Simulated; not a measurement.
Structure: ZrSnO₄ on the sites of the cubic fluorite structure (relaxed group R-3m), at its r2SCAN minimum. Space group R-3m (No. 166), trigonal; a = 3.541 Å, c = 18.143 Å in the conventional setting, 10.94 Å³ an atom. Zr has 8 O at 2.19–2.27 Å; O has 3 Sn at 2.18 Å and 1 Zr at 2.27 Å; O has 3 Zr at 2.19 Å and 1 Sn at 2.25 Å; Sn has 8 O at 2.18–2.25 Å.

```
Zr O Sn
1.0
     1.77039    1.02214    6.04777
    -1.77039    1.02214    6.04777
     0.00000   -2.04427    6.04777
Zr O Sn
1 4 1
Direct
  0.00000 0.00000 0.00000
  0.12499 0.12499 0.12499
  0.37620 0.37620 0.37620
  0.62380 0.62380 0.62380
  0.87501 0.87501 0.87501
  0.50000 0.50000 0.50000
```

3 runs of the program on this cell differ in the functional (and in the settings that go with it). Levels are in eV from each run's valence top; v1 is the last filled band, c1 the first empty one.

Run A, mean stress -2.7 GPa (compression positive):
```tsv
point	v2	v1	c1	c2
Γ	-0.84	-0.72	4.02	5.48
T	-1.07	-1.07	4.95	5.43
H₂	-0.79	-0.24	5.23	5.99
L	-0.66	-0.59	5.42	6.11
S₀	-0.81	-0.22	5.28	6.00
F	-0.59	0.00	4.36	6.30
```

Run B, mean stress +6.5 GPa (compression positive):
```tsv
point	v2	v1	c1	c2
Γ	-0.76	-0.63	2.61	3.84
T	-0.97	-0.97	3.49	3.80
H₂	-0.76	-0.21	3.64	4.33
L	-0.62	-0.55	3.82	4.45
S₀	-0.77	-0.19	3.68	4.34
F	-0.57	0.00	2.87	4.58
```

Run C, mean stress 0.0 GPa (compression positive):
```tsv
point	v2	v1	c1	c2
Γ	-0.79	-0.66	3.12	4.34
T	-1.00	-1.00	4.00	4.30
H₂	-0.76	-0.22	4.15	4.82
L	-0.63	-0.56	4.30	4.99
S₀	-0.78	-0.20	4.19	4.83
F	-0.58	0.00	3.35	5.08
```

Task: Match the runs to PBE, r2SCAN, HSE06.

Result: A is HSE06, B is PBE, C is r2SCAN. In order of the gap: PBE 2.61, r2SCAN 3.12, HSE06 4.02 eV. The stress vanishes for r2SCAN, which relaxed the cell.

Values at 0 K without nuclear motion; spin polarisation is off, and the phase may be a hypothetical one.

Spin-orbit coupling is left out, which matters wherever the heavy atoms make up the band edges.

The program warns that its thresholds are loose for a hybrid's stress.

Wall times with 6 atoms in the input: PBE band structure, 3.2 s; r2SCAN single point, 5.3 s; r2SCAN relaxation, 26 s; PBE relaxation, 30 s; HSE06 single point, 4 min. They ran on 4 threads of AMD EPYC 7R43 (Zen 3). Launch command: `dft run input.yaml --threads 4 --pin off --max-ram 6451MiB --backend cpu --events-out ev --progress --plain --runs-dir out`. Each time covers all that its run computed. The hosts were shared, and the program was a development build.
